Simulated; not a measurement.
**K₆SnPd: from a trial structure to a relaxed crystal**

These are results of DFT PBE, scalar-relativistic, plane waves, PAW, not measurements. Cutoff 420 eV, Γ-centred k mesh, Gaussian smearing, no spin polarisation in the final step.

The start puts K₆SnPd on the sites of a reported ZrTiF6 cell (Fm-3m, No. 225), with Sn in place of Zr, Pd in place of Ti, K in place of F, at a guessed volume.

```xyz
8
Lattice="0.0000 5.5938 5.5938 5.5938 0.0000 5.5938 5.5938 5.5938 0.0000" Properties=species:S:1:pos:R:3 pbc="T T T"
K     5.5938    5.5938    2.7206
K     5.5938    5.5938    8.4670
K     2.7206    5.5938    5.5938
K     8.4670    5.5938    5.5938
K     5.5938    2.7206    5.5938
K     5.5938    8.4670    5.5938
Sn    0.0000    0.0000    0.0000
Pd    5.5938    5.5938    5.5938
```

Steps on the 4×4×4 mesh (8 atoms). 8 of 8 steps are shown, and the free energy counts from the last. Trial steps that were taken back and renewals of the plane-wave basis can be among the rows.

| step | ΔF (meV/atom) | V (Å³/atom) | P (GPa) | largest force component (eV/Å) |
| --- | --- | --- | --- | --- |
| 1 | 693.4 | 43.76 | 9.57 | 2.360 |
| 2 | 257.3 | 50.47 | 4.75 | 0.076 |
| 3 | 101.6 | 57.75 | 2.30 | 0.067 |
| 4 | 32.8 | 65.80 | 0.53 | 0.043 |
| 5 | 28.0 | 68.65 | 0.00 | 0.021 |
| 6 | 7.6 | 68.65 | 0.55 | 0.020 |
| 7 | 0.0 | 71.78 | 0.24 | 0.004 |
| 8 | 0.0 | 71.78 | 0.23 | 0.004 |

Steps on the 6×6×6 mesh (8 atoms). 4 of 5 steps are shown, and the free energy counts from the last.

```tsv
step	ΔF (meV/atom)	V (Å³/atom)	P (GPa)	largest force component (eV/Å)
1	2.1	71.78	0.24	0.006
2	1.1	72.61	0.16	0.011
3	0.1	74.65	0.01	0.025
5	0.0	74.72	0.00	0.002
```

A final relaxation ran on a 6×6×6 mesh. The relaxed crystal, Fm-3m (No. 225):

```
K Sn Pd
1.0
     0.00000    6.68588    6.68588
     6.68588    0.00000    6.68588
     6.68588    6.68588    0.00000
K Sn Pd
6 1 1
Cartesian
  6.6859 6.6859 3.4515
  6.6859 6.6859 9.9203
  3.4515 6.6859 6.6859
  9.9203 6.6859 6.6859
  6.6859 3.4515 6.6859
  6.6859 9.9203 6.6859
  0.0000 0.0000 0.0000
  6.6859 6.6859 6.6859
```

| Property | Result |
| --- | --- |
| Volume per atom | 74.72 Å³ |
| Density | 1.28 g/cm³ |
| Energy over the elements | 0.072 eV/atom |
| Gap on the 6×6×6 mesh | 0.07 eV |

Formation energies are uncorrected and refer to the elements' standard structures at the same level.

The final run used a 6×6×6 mesh on its 8-atom cell and 0.01 eV smearing.

Symmetry constrained the relaxation, so the result can be a saddle point.

Cost: 3 runs of about 4 core-minutes in all, on Arm Neoverse V2 (shared hosts).